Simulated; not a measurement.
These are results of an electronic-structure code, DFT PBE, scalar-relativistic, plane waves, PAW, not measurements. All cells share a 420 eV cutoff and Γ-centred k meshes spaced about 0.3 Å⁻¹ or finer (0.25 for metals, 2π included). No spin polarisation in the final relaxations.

These are static total energies at zero pressure. All come from trial cells, and lower structures may exist.

Question: These unrelaxed guesses for Si₂WC₃ are each relaxed within their symmetry. Order them by the energy at which they end, lowest first.
1.

Space group Cmc2_1 (No. 36). a = 9.900 Å, b = 5.700 Å, c = 5.300 Å, α = 90.00°, β = 90.00°, γ = 90.00°
```csv
atom,site,symmetry,x,y,z
Si,8b,1,0.8260,0.6550,0.5000
W,4a,m..,0.0000,0.8300,0.9910
C,8b,1,0.8550,0.6920,0.9110
C,4a,m..,0.0000,0.1140,0.8560
```

2.

Space group Imm2 (No. 44). a = 3.290 Å, b = 9.860 Å, c = 4.650 Å, α = 90.00°, β = 90.00°, γ = 90.00°
```tsv
atom	site	symmetry	x	y	z
Si	4d	m..	0.0000	0.3333	0.0000
W	2a	mm2	0.0000	0.0000	0.0000
C	4d	m..	0.0000	0.1667	0.7500
C	2b	mm2	0.5000	0.0000	0.2500
```

3.

Space group P3m1 (No. 156). a = 3.210 Å, b = 3.210 Å, c = 8.292 Å, α = 90.00°, β = 90.00°, γ = 120.00°
```json
{"atom": "Si", "site": "1a", "symmetry": "3m.", "x": "0.0000", "y": "0.0000", "z": "0.9200"}
{"atom": "Si", "site": "1b", "symmetry": "3m.", "x": "0.3333", "y": "0.6667", "z": "0.5950"}
{"atom": "W", "site": "1a", "symmetry": "3m.", "x": "0.0000", "y": "0.0000", "z": "0.1750"}
{"atom": "C", "site": "1b", "symmetry": "3m.", "x": "0.3333", "y": "0.6667", "z": "0.0000"}
{"atom": "C", "site": "1a", "symmetry": "3m.", "x": "0.0000", "y": "0.0000", "z": "0.6750"}
{"atom": "C", "site": "1b", "symmetry": "3m.", "x": "0.3333", "y": "0.6667", "z": "0.3500"}
```

Answer: 3 (ends in P3m1, 0 meV/atom), 1 (ends in Cmc2_1, 167 meV/atom), 2 (ends in Imm2, 179 meV/atom). Even the lowest end lies +0.14 eV/atom against the elements.

For metals, differences of a few meV/atom aren't resolved. Spin–orbit coupling, which can matter for W, is left out. With atoms moved at random, P3m1 came back. Without a clear test, and held by symmetry: Cmc2_1 and Imm2.

Some structure types and database cells were kept out of the candidates from the start, so a known form may be missing.

Time and hardware: 6 of the runs behind this (PBE cell relaxation; inputs of 6 to 12 atoms) took 9.4 s to 2.4 min of wall time each (median 33 s), on one thread of Intel Xeon 6975P-C (Granite Rapids). Launch command: `dft run input.yaml --threads 1 --pin off --max-ram 2560MiB --backend cpu --events-out ev --progress --plain --runs-dir out`. The hosts were shared with other jobs. The program was a development build.
